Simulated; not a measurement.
## From formation energies to a reaction energy: Zn2Cd3O5

Theory: DFT PBE, scalar-relativistic, plane waves, PAW. Settings: cutoff 420 eV, Γ-centred meshes spaced at most about 0.3 Å⁻¹, and about 0.25 Å⁻¹ or finer for metals (2π included), Gaussian smearing. No spin polarisation.

Energies over the elements count from the elements' standard structures at the same level (O₂ as a molecule), with no fitted energy shifts.

Temperature and zero-point effects are left out.

A trial structure of Zn2Cd3O5 (reached from: Zn and Cd ordered on rock salt sites; relaxed: space group I4/mmm (No. 139), a = 3.284 Å, c = 22.875 Å) has a formation energy of -1.040 eV/atom. At its composition the lowest mixture among the elements and 7 reference phases computed alike (others may be missing) consists of these:

```
       phase         source  ΔE_f (eV/atom)
 CdO (Fm-3m)  textbook type          -1.010
ZnO (P6_3mc)            COD          -1.424
```

Q: Write the balanced decomposition and find its energy per atom, per formula unit and per mole of formula units.

A: Balancing Zn, Cd and O gives Zn2Cd3O5 → 3 CdO + 2 ZnO. The left side holds 10 atoms, and the products take 6/10 (CdO) and 4/10 (ZnO) of them. The mixture therefore lies at 6/10 × (-1.010) + 4/10 × (-1.424) = -1.176 eV/atom. The reaction energy is -1.176 − (-1.040) = -0.136 eV/atom. Times 10 atoms that is -1.360 eV per Zn2Cd3O5, and times 96.485 it is -131 kJ per mole of Zn2Cd3O5. Decomposition is downhill, so the trial structure is unstable against this mixture.
